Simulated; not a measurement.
Method: DFT PBE, scalar-relativistic, plane waves, PAW. Several structures of Cd₃SeS₂ were relaxed, and the powder pattern of one of them was computed from 10° to 70° in 2θ (λ = 1.5406 Å; lines under 1 % are left out).

Cu Kα1 powder pattern (kinematic, no thermal factors).
```tsv
2θ (°)	relative intensity
24.15	2
25.61	32
25.63	100
29.68	20
35.48	4
42.45	43
42.48	42
50.23	15
50.26	29
50.28	15
52.62	1
52.68	4
61.62	13
67.80	6
67.84	6
67.88	12
69.84	3
69.89	3
```

Question: Which structure gives it?
A. Space group P3m1 (No. 156), trigonal, a = 4.252 Å, c = 10.428 Å. Cd on its first site is surrounded by 3 S at 2.59 Å and 1 Se at 2.68 Å; Se has 4 Cd at 2.65–2.68 Å; S on its first site has 4 Cd at 2.57–2.59 Å; 3 more sites not described.
B. Space group P4/mmm (No. 123), tetragonal, a = 3.420 Å, c = 10.645 Å. Cd on a site of symmetry 4mm is surrounded by 4 S at 2.88 Å, 4 Se at 3.15 Å and 5 Cd at 3.30–3.42 Å; Se is surrounded by 8 Cd at 3.15 Å, 4 Se at 3.42 Å and 2 S at 3.59 Å; around S lie 8 Cd at 2.88–2.98 Å, 5 S at 3.42–3.48 Å and 1 Se at 3.59 Å; 1 more site not described.
C. Space group Cmc2_1 (No. 36), orthorhombic, a = 12.775 Å, b = 7.373 Å, c = 6.934 Å. Cd on a site of symmetry 1 is surrounded by 3 S at 2.57 Å and 1 Se at 2.68 Å; around Se lie 4 Cd at 2.68 Å; around S lie 4 Cd at 2.57 Å; 1 more site not described.
D. Space group P6_3mc (No. 186), hexagonal, a = 4.257 Å, c = 20.823 Å. Cd on its first site has 4 S at 2.57–2.59 Å; Se has 4 Cd at 2.65–2.69 Å; S on its first site has 4 Cd at 2.57–2.58 Å; 3 more sites not described.

Answer: A. Its strongest line, at 2θ = 25.63°, has d = λ/(2 sin θ) = 3.472 Å and is the (1 0 1) reflection of the conventional P3m1 cell with a = 4.252 Å, c = 10.428 Å. The others have their strongest lines at 36.5° (B); 27.4° (C); 27.4° (D).

The cells needn't be stable.
